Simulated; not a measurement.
# Two self-consistent states of NiF3

Aim: solve NiF3 (a cell made from a known one by substitution) from each of its saved states, at one geometry and mesh, and see which is lowest and how they differ.

Program: an electronic-structure code. Level of theory: DFT, PBE, with U_eff = 5.79 eV on Ni d, plane waves, PAW. These are calculated values, not measurements.

## (1) Geometry

Cell: a = 4.780 Å, b = 4.752 Å, c = 5.261 Å, α = 116.89°, β = 117.19°, γ = 59.94°. First neighbours, in Å: F1: 2 Ni at 1.82 to 1.90; F2: 2 Ni at 1.90; F3: 2 Ni at 1.89 to 2.01; F4: 2 Ni at 1.90 to 2.11; F5: 2 Ni at 2.01 to 2.06; F6: 2 Ni at 1.87 to 2.05; Ni7: 6 F at 1.82 to 2.11; Ni8: 6 F at 1.87 to 2.01.

As a file:

```
F Ni
1.0
     2.16098   -1.58769   -3.95729
     0.00679    2.65928   -3.93881
     3.08722    1.59218    3.95129
F Ni
6 2
Direct
  0.90807 0.59754 0.74818
  0.25977 0.91470 0.77462
  0.58605 0.26890 0.75142
  0.10644 0.42601 0.22925
  0.74838 0.07262 0.27254
  0.45247 0.73575 0.26536
  0.00029 0.97827 0.99665
  0.49476 0.52504 0.51441
```

The states: A, Ni7 up, Ni8 up (collinear spin); B, Ni7 up, Ni8 down (collinear spin). Each run reads its own saved solution as saved_state.

## (2) Run from state A

File input.yaml:

```yaml
crystal:
  lattice:
    - [2.160984, -1.587687, -3.957289]
    - [0.006788, 2.65928, -3.938807]
    - [3.087218, 1.592184, 3.951294]
  atoms:
    - { symbol: F, position: [0.90807, 0.597539, 0.748181], spin: 0.0 }
    - { symbol: F, position: [0.259769, 0.914701, 0.774622], spin: 0.0 }
    - { symbol: F, position: [0.586051, 0.268904, 0.751418], spin: 0.0 }
    - { symbol: F, position: [0.106444, 0.426014, 0.229252], spin: 0.0 }
    - { symbol: F, position: [0.748384, 0.072616, 0.272541], spin: 0.0 }
    - { symbol: F, position: [0.452467, 0.73575, 0.265364], spin: 0.0 }
    - { symbol: Ni, position: [0.000286, 0.978265, 0.996655], spin: 2.0 }
    - { symbol: Ni, position: [0.49476, 0.525039, 0.514413], spin: 2.0 }
kpoints:
  mp_grid: { grid: [5, 5, 4], shift: [0.0, 0.5, 0.5] }
magnetization:
  spin_polarized: true
scf:
  occupations: { method: gaussian, width: 0.0506 }
  lower_state_search: "off"
  max_iter: 200
hamiltonian:
  pseudopotentials: { kind: paw }
  xc: pbe
  hubbard:
    projectors: all-electron-ortho-atomic
    sites: [{ species: Ni, l: d, u_eff: 5.79 }]
    double_counting: amf
basis:
  ecutwfc: 420
  fft_grid_basis: typed
output:
  forces: true
  stress: true
  eigenvalues: true
  populations: true
  elf: true
  write_potential: true
  volumetric_format: npy
  dos:
    e_range: [-12, 8]
    de: 0.05
    projected: { site_lists: { F: [F], Ni: [Ni] } }
  write_density: true
checkpoint:
  read: saved_state
```

Run with:

```bash
$ dft run input.yaml --threads 1 --pin off --max-ram 2560MiB --backend cpu --events-out ev --progress --plain --runs-dir out
```

What it wrote:

```text
Warning: checkpoint.read: basis.xc_grid differs: saved 1, current 2 (points along each axis for each point of the dense box; where the key is left out runs that use forces, runs that use the stress, dielectric runs by a finite field, finite-displacement phonons, runs of phonons.displacement_patterns under a GGA or a meta-GGA, phonons by method: dfpt, dielectric runs by the response, runs on support functions, runs on PAW files under a meta-GGA or a hybrid on one, runs at kind: all_electron or under a hybrid on a GGA, runs under a text's formulas of a gradient, and runs on PAW files that evaluate rPW86 or Becke's exchange or LYP's correlation can take a finer level, which can go by the root key accuracy; a number is taken as typed: the saved number, typed, holds this deck to the state's level, where the deck is accepted there); the SCF iterates at this deck's level from the saved density; a trajectory continued from that state goes on on another energy surface; basis.xc_grid: 1, typed and accepted, keeps it on the saved one
Warning: RAYON_NUM_THREADS=1 ignored (pool sized by the plan → 1); use --threads N
F: projections on atomic orbitals take those of the free atom [He] 2s2 2p5, of charge +0.00 (hamiltonian.pseudopotentials.projection_atoms); the dataset's partial waves leave at most 1.6e-8 of an orbital's norm unspanned inside its sphere
Ni: projections on atomic orbitals take those of the free atom [Ne] 3s2 3p6 3d8 4s2, of charge +0.00 (hamiltonian.pseudopotentials.projection_atoms); the dataset's partial waves leave at most 1.6e-6 of an orbital's norm unspanned inside its sphere
Engine: dft, aarch64-unknown-linux-gnu
Pseudopotentials: kind: paw
Pseudopotential: F, paw, valence charge 7, recommended cutoff 420 eV (normal), F.paw
Pseudopotential: Ni, paw, valence charge 18, recommended cutoff 420 eV (normal), Ni.paw
Functional definition: PBE
  parameter kappa = 0.804
  parameter beta = 0.06672455060314922
  exchange = pbe_x(kappa = kappa, mu = beta*pi^2/3)
  correlation = pbe_c(beta = beta)
Crystal: 8 atoms, lattice volume = 88.053 Å³
Basis set: ecut = 420 eV, 1711 PW (Γ), exchange–correlation on 64×64×72 points (8 copies of the dense FFT grid, shifted against one another)
Bands: 50, of which v1, the nominal top of the filled ones, is band 39 counted from 1 (38 counted from 0)
Symmetry: 1 space group operations
Space group: P1 (ITA 1), of the structure as read, at distance tolerance 4.4e-5 Å
Magnetic group: BNS 1.1 (UNI 1), of the structure as read, at distance tolerance 4.4e-5 Å
k-points: 50 of 100 (time reversal used)
Non-local potential: F, projectors of the file, l = 0: 2, l = 1: 2, l = 2: 1
Non-local potential: Ni, projectors of the file, l = 0: 3, l = 1: 2, l = 2: 3, l = 3: 1
PAW form: soft (Blöchl's): semilocal exchange-correlation on the pseudo side does not see the compensation charge
PAW one-centre angular grid: F, 110 points (default); XC on 64 Gauss nodes
PAW one-centre angular grid: Ni, 590 points (default); XC on 64 Gauss nodes
Initial density: read from a saved state, or passed on in memory by an earlier SCF of this step, an earlier step, the calling program or the single point that the run made first
Starting moments: Σ|m| = 4 μB on 2 of 8 sites; this step starts from the density that it was given
Initial wavefunctions: pseudopotential atomic-orbital guess
Functional: x = pbe(κ = 0.804, μ = 0.2195149727645171), c = pbe(β = 0.06672455060314922)
iter 1 solved again at ethr=1.73e-4 eV; its pass at ethr=3.10e-3 eV (dr2=1.35e-1 eV) is discarded
SCF iter   1: F=—  HF=-16526.884238 eV  |F-HF|=—  |Δ(HF+E_count)|=         —  Δρ=3.52e-2 (↑3.38e-2 ↓3.52e-2)  dr2=1.35e-1  dr2_m=4.48e-1  M=2.000 μB ∫|m|=2.553 μB  β_m=0.30  ethr=1.73e-4  ⟨swp⟩=2.1  Hψ=24097  notcnv=0
preconditioner: auto → Resta (q_TF=auto, 2.674 Å⁻¹)  ε∞=4.6  [insulator: Δε(μ)=1.190 eV  Ē_g=16.470 eV  σ=0.051 eV  W_gap=1.00  n_scr=26 (ndim 8)  ℏωp=31.2 eV  f_vac=0.137  D(μ)=0.00/eV (n_scr^D=0)  ε∞_Penn≈4.6  vacuum switching on, ρ_ref=2.0e-2 e/Å³]
spin=Collinear: Resta preconditioning applied to the charge; magnetization (m = ρ↑ − ρ↓) channel mixes plain (no charge-response kernel on spin).
SCF iter   2: F=—  HF=-16528.062741 eV  |F-HF|=—  |Δ(HF+E_count)|=    1.18e0  Δρ=2.47e-2 (↑2.37e-2 ↓2.47e-2)  dr2=6.65e-2  dr2_m=2.16e-1  M=2.000 μB ∫|m|=2.554 μB  β_m=0.30  ethr=1.73e-4  ⟨swp⟩=3.1  Hψ=8722  notcnv=0
SCF iter   3: F=—  HF=-16528.848950 eV  |F-HF|=—  |Δ(HF+E_count)|=   7.86e-1  Δρ=1.18e-2 (↑1.16e-2 ↓1.18e-2)  dr2=2.10e-3  dr2_m=1.07e-1  M=2.000 μB ∫|m|=2.558 μB  β_m=0.30  ethr=8.52e-5  ⟨swp⟩=3.1  Hψ=9989  notcnv=0
SCF iter   4: F=—  HF=-16529.086923 eV  |F-HF|=—  |Δ(HF+E_count)|=   2.38e-1  Δρ=8.10e-3 (↑8.05e-3 ↓8.10e-3)  dr2=1.35e-3  dr2_m=5.21e-2  M=2.000 μB ∫|m|=2.556 μB  β_m=0.30  ethr=2.69e-6  ⟨swp⟩=3.1  Hψ=10305  notcnv=0
SCF iter   5: F=—  HF=-16529.257794 eV  |F-HF|=—  |Δ(HF+E_count)|=   1.71e-1  Δρ=5.70e-3 (↑5.65e-3 ↓5.70e-3)  dr2=1.10e-3  dr2_m=2.56e-2  M=2.000 μB ∫|m|=2.556 μB  β_m=0.30  ethr=1.73e-6  ⟨swp⟩=2.3  Hψ=10030  notcnv=0  defer=59
SCF iter   6: F=—  HF=-16529.367763 eV  |F-HF|=—  |Δ(HF+E_count)|=   1.10e-1  Δρ=3.97e-3 (↑3.97e-3 ↓3.97e-3)  dr2=3.15e-4  dr2_m=1.26e-2  M=2.000 μB ∫|m|=2.556 μB  β_m=0.30  ethr=1.40e-6  ⟨swp⟩=2.0  Hψ=9056  notcnv=0  defer=89
SCF iter   7: F=—  HF=-16529.428375 eV  |F-HF|=—  |Δ(HF+E_count)|=   6.06e-2  Δρ=2.79e-3 (↑2.79e-3 ↓2.78e-3)  dr2=5.77e-5  dr2_m=6.24e-3  M=2.000 μB ∫|m|=2.556 μB  β_m=0.30  ethr=4.04e-7  ⟨swp⟩=2.0  Hψ=9791  notcnv=0  defer=104
SCF iter   8: F=—  HF=-16529.459410 eV  |F-HF|=—  |Δ(HF+E_count)|=   3.10e-2  Δρ=1.96e-3 (↑1.96e-3 ↓1.95e-3)  dr2=1.02e-5  dr2_m=3.08e-3  M=2.000 μB ∫|m|=2.556 μB  β_m=0.30  ethr=7.40e-8  ⟨swp⟩=2.0  Hψ=9760  notcnv=0  defer=124
Mixer restart at iter 8: flushing history
spin-set hold released at iteration 8 (site moments contracting): the magnetisation degrees of freedom join the quasi-Newton model from the next iteration; the mixer history was flushed
[... 27 lines left out ...]
SCF iter  35: F=-16529.490917 eV  HF=-16529.490917 eV  |F-HF|=6.33e-8  |Δ(HF+E_count)|=   6.24e-7  Δρ=7.18e-6 (↑7.18e-6 ↓6.23e-6)  dr2=1.57e-8  dr2_m=2.64e-8  M=2.000 μB ∫|m|=2.559 μB  β_m=1.00  ethr=3.59e-11  ⟨swp⟩=8.0  Hψ=31649  notcnv=0
iter 36 did not close the SCF: its close was put off for a magnetic moment that had not settled (scf_convergence_deferred on its scf_iter line)
SCF iter  36: F=-16529.490917 eV  HF=-16529.490917 eV  |F-HF|=2.42e-8  |Δ(HF+E_count)|=   6.45e-7  Δρ=6.83e-6 (↑6.83e-6 ↓6.81e-6)  dr2=3.57e-8  dr2_m=2.02e-8  M=2.000 μB ∫|m|=2.559 μB  β_m=1.00  ethr=2.01e-11  ⟨swp⟩=5.2  Hψ=30028  notcnv=0
iter 37 did not close the SCF: its close was put off for a magnetic moment that had not settled (scf_convergence_deferred on its scf_iter line)
SCF iter  37: F=-16529.490918 eV  HF=-16529.490918 eV  |F-HF|=3.62e-8  |Δ(HF+E_count)|=   6.72e-7  Δρ=8.96e-6 (↑7.98e-6 ↓8.96e-6)  dr2=9.76e-8  dr2_m=2.22e-8  M=2.000 μB ∫|m|=2.559 μB  β_m=0.75  ethr=2.01e-11  ⟨swp⟩=5.3  Hψ=31044  notcnv=0
SCF iter  38: F=—  HF=-16529.490919 eV  |F-HF|=—  |Δ(HF+E_count)|=   7.31e-7  Δρ=1.31e-5 (↑1.11e-5 ↓1.31e-5)  dr2=3.07e-7  dr2_m=2.03e-8  M=2.000 μB ∫|m|=2.559 μB  β_m=0.88  ethr=2.01e-11  ⟨swp⟩=3.0  Hψ=10507  notcnv=0
SCF iter  39: F=—  HF=-16529.490919 eV  |F-HF|=—  |Δ(HF+E_count)|=   7.42e-7  Δρ=1.10e-5 (↑9.18e-6 ↓1.10e-5)  dr2=1.83e-7  dr2_m=1.40e-8  M=2.000 μB ∫|m|=2.559 μB  β_m=0.83  ethr=2.01e-11  ⟨swp⟩=3.0  Hψ=12426  notcnv=0
iter 40 did not close the SCF: its close was put off for a magnetic moment that had not settled (scf_convergence_deferred on its scf_iter line)
SCF iter  40: F=-16529.490920 eV  HF=-16529.490920 eV  |F-HF|=9.83e-9  |Δ(HF+E_count)|=   2.02e-7  Δρ=6.55e-6 (↑4.86e-6 ↓6.55e-6)  dr2=3.72e-8  dr2_m=1.40e-8  M=2.000 μB ∫|m|=2.558 μB  β_m=0.92  ethr=2.01e-11  ⟨swp⟩=5.6  Hψ=34194  notcnv=0
SCF iter  41: F=-16529.490920 eV  HF=-16529.490920 eV  |F-HF|=4.18e-9  |Δ(HF+E_count)|=   6.18e-8  Δρ=5.20e-6 (↑5.20e-6 ↓4.64e-6)  dr2=1.86e-8  dr2_m=1.20e-8  M=2.000 μB ∫|m|=2.558 μB  ethr=2.01e-11  ⟨swp⟩=5.0  Hψ=29673  notcnv=0
SCF 1 converged in 41 iterations: F = -16529.490920 eV  dr2 = 1.86e-8
SCF converged after 41 iterations
Magnetization: 2.0000 μB (40.0000 up, 38.0000 down)
Absolute magnetization: 2.9297 μB (∫|ρ↑−ρ↓|, with the PAW one-centre terms)
Spin contamination: 0.8256 ħ² per cell (⟨S²⟩ above its minimum at these occupations)
Per-site moments (μB) at R_I (Å): [(0.07798347400260772, 0.7504659545877213), (0.08848197008409454, 0.7819712445003932), (0.08069412428633198, 0.7794395462596411), (0.08803304417827544, 0.7836522376151033), (0.09859089307404091, 0.8286861727154842), (0.07878586680771152, 0.7719803863444341), (0.6965058111901726, 0.7504659545877213), (0.7135202187194829, 0.7719803863444341)]
Free energy (F): -16529.490920 eV
Harris-Foulkes:  -16529.490920 eV  (|F-HF|=4.18e-9)
Internal energy: -16529.490920 eV  (E = F + TS)
E sigma→0 (E₀):  -16529.490920 eV
Fermi energy:    4.287550 eV
--- Per-component energies (eV) ---
  E_band       = -1308.358255
  E_kinetic    = 1766.551610
  E_local      = -12755.502820  (includes V_loc(G=0)·N_el)
  E_nonlocal   = 1689.945051
  E_hartree    = 5108.843455
  E_xc         = -639.596663
  E_vxc        = -820.545921  (∫ρ·V_xc dr)
  E_hubbard    = -6.079146  (on-site DFT+U / exact-exchange correction)
  E_vhub       = -12.158197  (the Hubbard potential's part of the band-sum identity)
  E_paw        = -4435.071984  (= ΣΔE_a)
  E_vpaw       = -1394.358936  (= ΣTr[D̂ρ^β])
  E_aug_tail   = 0.013113  (compensation charges beyond the density's cutoff)
  E_ewald      = -7258.593535
  E_smearing   = -0.000000  (= −TS)
  E_closure    = 0.000000  (closes the sum)
  Σ components = -16529.490920   (vs F -16529.490920, Δ=0.00e0)
DFT+U double counting: amf (around mean field; hamiltonian.hubbard.double_counting)
--- Forces (eV/Å), atoms counted from 1 ---
  atom   1  F      0.05605680    -0.02716720     0.05158729
  atom   2  F     -0.16758644     0.65539318     0.69619332
  atom   3  F     -0.12668563     0.09727182    -0.33361469
  atom   4  F      0.03880359    -0.62914145     1.15445587
  atom   5  F     -0.13408564    -0.57582196    -2.08190755
  atom   6  F     -0.35191068     0.55400954     1.12395543
  atom   7  Ni     1.19737703     1.53238215    -0.75463548
  atom   8  Ni    -0.51196661    -1.60691942     0.14396505
  max |Σ_I F_I| component: 6.65e-6 eV/Å
--- Stress (GPa, compression-positive) ---
       -0.656717      -0.175381      -2.116886
       -0.175474       0.075128      -1.047424
       -2.116874      -1.047259      -8.944103
  P = ⅓ Tr σ = -3.1752 GPa (-31.752 kbar)
--- Band table (eV; the first three rows and the last of 100) ---
  k-point 0 ↑: bands = ["-102.1477", "-101.7714", "-62.6379", "-62.4739", "-62.2025", "-62.2016", "-62.1848", "-61.8093", "-18.1476", "-17.4557", "-17.1776", "-16.9309", "-16.6803", "-16.4210", "-2.2598", "-2.0907", "-1.7255", "-1.6324", "-1.4616", "-1.1408", "-0.7754", "-0.5629", "-0.3073", "0.0747", "0.2089", "0.4669", "1.1059", "1.3124", "1.5745", "1.9707", "2.1213", "2.2758", "2.3634", "2.4914", "2.6668", "2.8435", "2.9693", "3.0734", "3.3453", "3.5941", "5.5893", "6.1649", "10.6311", "15.1697", "16.8298", "17.9254", "18.1979", "18.9480", "19.2476", "19.7692"]
  k-point 1 ↑: bands = ["-102.1477", "-101.7714", "-62.6380", "-62.4739", "-62.2024", "-62.2017", "-62.1848", "-61.8093", "-18.0404", "-17.4291", "-17.2815", "-16.9743", "-16.6944", "-16.4245", "-2.2946", "-2.0995", "-1.5327", "-1.3318", "-1.2092", "-1.0379", "-0.8481", "-0.6639", "-0.5798", "-0.0267", "0.1769", "0.3625", "1.2506", "1.3205", "1.6411", "1.8875", "2.1301", "2.2003", "2.2912", "2.5307", "2.5984", "2.7738", "2.9339", "3.0933", "3.2286", "3.6251", "5.4442", "5.9973", "11.9952", "13.6100", "17.2078", "17.9126", "18.3402", "18.5629", "19.1543", "19.5747"]
  k-point 2 ↑: bands = ["-102.1477", "-101.7714", "-62.6379", "-62.4739", "-62.2023", "-62.2018", "-62.1848", "-61.8093", "-18.0631", "-17.4484", "-17.2449", "-16.9672", "-16.6870", "-16.4275", "-2.3233", "-2.0836", "-1.5632", "-1.2809", "-1.2033", "-1.1638", "-0.7944", "-0.7189", "-0.5058", "-0.1178", "0.1051", "0.4682", "1.2130", "1.3412", "1.6802", "1.8920", "2.1518", "2.2430", "2.3477", "2.4610", "2.6399", "2.7115", "2.9830", "3.0976", "3.2949", "3.5601", "5.5117", "6.0010", "11.5983", "14.0311", "17.3499", "17.8573", "17.9176", "18.8751", "19.2285", "19.6895"]
  k-point 49 ↓: bands = ["-101.1970", "-100.8038", "-61.9936", "-61.9190", "-61.8512", "-61.0597", "-60.6719", "-60.3712", "-17.7985", "-17.3486", "-17.0057", "-16.8233", "-16.5107", "-16.3156", "-2.2996", "-1.6775", "-1.5358", "-1.4316", "-1.1131", "-0.9378", "-0.6386", "-0.3964", "0.1227", "0.5522", "0.7512", "0.9712", "1.3429", "1.5242", "1.7804", "1.9118", "2.2245", "2.3062", "2.5395", "2.6938", "2.8576", "3.0433", "3.1842", "3.3428", "5.0191", "5.5413", "6.3928", "7.0637", "12.5858", "14.4517", "16.2836", "17.1417", "17.4577", "18.8403", "19.3361", "20.1037"]
Occupation matrices written to <dir>
--- Löwdin populations: 8 sites ---
  site symbol       q [e]    m [muB]
     0      F      7.5053     0.0998
     1      F      7.5241     0.1102
     2      F      7.5430     0.0974
     3      F      7.5327     0.1057
     4      F      7.5340     0.1138
     5      F      7.5140     0.0917
     6     Ni     16.2897     0.6855
     7     Ni     16.2898     0.6899
  spilling = 0.003428 (of n_electrons = 78.000000)
```

It took 7.5 min on 1 thread of an Arm CPU, shared host; peak memory 0.6 GiB.

## (3) State A: levels and charges

States per cell by energy window, from dos.tsv and pdos.tsv (tetrahedra; eV from the Fermi level):

| from | to | total | up | down | F p | Ni d |
| --- | --- | --- | --- | --- | --- | --- |
| -7.0 | -6.0 | 3.97 | 2.04 | 1.93 | 1.45 | 2.39 |
| -6.0 | -5.0 | 9.26 | 4.92 | 4.34 | 3.17 | 5.83 |
| -5.0 | -4.0 | 6.06 | 3.55 | 2.51 | 3.00 | 2.87 |
| -4.0 | -3.0 | 6.10 | 2.46 | 3.64 | 4.31 | 1.65 |
| -3.0 | -2.0 | 9.73 | 4.96 | 4.78 | 8.05 | 1.52 |
| -2.0 | -1.0 | 12.13 | 6.40 | 5.71 | 10.97 | 1.02 |
| -1.0 | 0.0 | 2.77 | 1.67 | 1.10 | 2.48 | 0.27 |
| 0.0 | 1.0 | 1.16 | 0.16 | 1.00 | 0.38 | 0.76 |
| 1.0 | 2.0 | 2.85 | 1.85 | 1.00 | 0.83 | 1.96 |
| 2.0 | 3.0 | 2.00 | 0.00 | 2.00 | 0.45 | 1.51 |
| 3.0 | 4.0 | 0.00 | 0.00 | 0.00 | 0.00 | 0.00 |

On the mesh the valence top lies at -0.57 eV and the conduction bottom at 0.57 eV on this scale.

Gathered by element (positive charge: electrons given up): Löwdin charges also hold the electrons that the projection spills.

| element | atoms | Löwdin charge (e) | sphere moment, size (μB) |
| --- | --- | --- | --- |
| F | 6 | -0.54 to -0.51 | 0.08 to 0.10 |
| Ni | 2 | +1.71 | 0.70 to 0.71 |

Löwdin charges rest on a small set of atomic orbitals that misses 0.3 % of the electrons, so they need not add up to the cell's charge and can differ from Bader's even in sign.

Eigenvalues of the corrected shells' occupation matrices:

```csv
atom,shell,spin,eigenvalues
Ni7,d,up,0.27 0.99 1.00 1.00 1.00
Ni7,d,down,0.20 0.36 1.00 1.00 1.00
Ni8,d,up,0.28 0.99 1.00 1.00 1.00
Ni8,d,down,0.21 0.34 0.99 1.00 1.00
```

The main site moments: Ni7 up, Ni8 up.

[end of part 1 of 2]
